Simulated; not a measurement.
Write the native input for the program that does the following.

- Task: single point
- Functional: LDA
- Potentials or basis: built-in PAW
- Cutoff: 420 eV (not typed: the program's choice for these potentials)
- k mesh: 7 × 7 × 5
- Occupations: gaussian, width 0.05 eV
- Spin: no spin polarisation
- Hubbard terms: Cu d U = 7 eV
- Hubbard projectors: ortho-atomic (the default)
- Double counting: fll (the default)

Crystal: CuF2.

```xyz
3
Lattice="2.5939 -1.5901 0.0000 2.5939 1.5901 0.0000 -0.0026 0.0000 3.6580" Properties=species:S:1:pos:R:3 pbc="T T T"
Cu    0.0000    0.0000    0.0000
F     3.5680    0.0000    1.0568
F     1.6173    0.0000    2.6012
```

The cell comes from a database or a generator and needn't be the stable form of this composition.

The input as run:

input.yaml

```yaml
crystal:
  lattice:
    - [2.59394584, -1.5901404, 0.0]
    - [2.59394584, 1.5901404, 0.0]
    - [-0.00255377, 0.0, 3.65800758]
  atoms:
    - { symbol: Cu, position: [0.0, 0.0, 0.0] }
    - { symbol: F, position: [0.6879, 0.6879, 0.2889] }
    - { symbol: F, position: [0.3121, 0.3121, 0.7111] }
hamiltonian:
  xc: lda
  pseudopotentials: { kind: paw }
  hubbard: { sites: [{ species: Cu, l: d, u_eff: 7.0 }] }
kpoints:
  mp_grid: { grid: [7, 7, 5] }
scf:
  occupations: { method: gaussian, width: 0.05 }
output:
  forces: true
  stress: true
  eigenvalues: true
```

Potentials or basis: built-in PAW.

Launch:

```bash
$ dft run input.yaml --threads 2 --pin off --max-ram 5632MiB --backend cpu --events-out ev --progress --plain --runs-dir out
```

It gave:

| Property | Result |
| --- | --- |
| Pressure | -3.5 GPa |
| Largest force | 1.532 eV/Å |
| Band gap on the k mesh | none (metal or under the smearing width) |

Caveat: the pressure holds a Pulay correction of +1.2 GPa for the finite cutoff; an odd number of electrons without spin polarisation forces a metal; a magnetic or distorted state may lie lower; the run has no spin polarisation; U without spin polarisation on a metal has little footing; the PAW data sets come from PBE, with cores solved anew for the run's functional, which leaves a small shift of forces and pressure.

It took 2.9 s on 2 threads of AMD EPYC 7R43 64-Core Processor (Zen 3), on a shared host, peak memory 0.38 GiB.
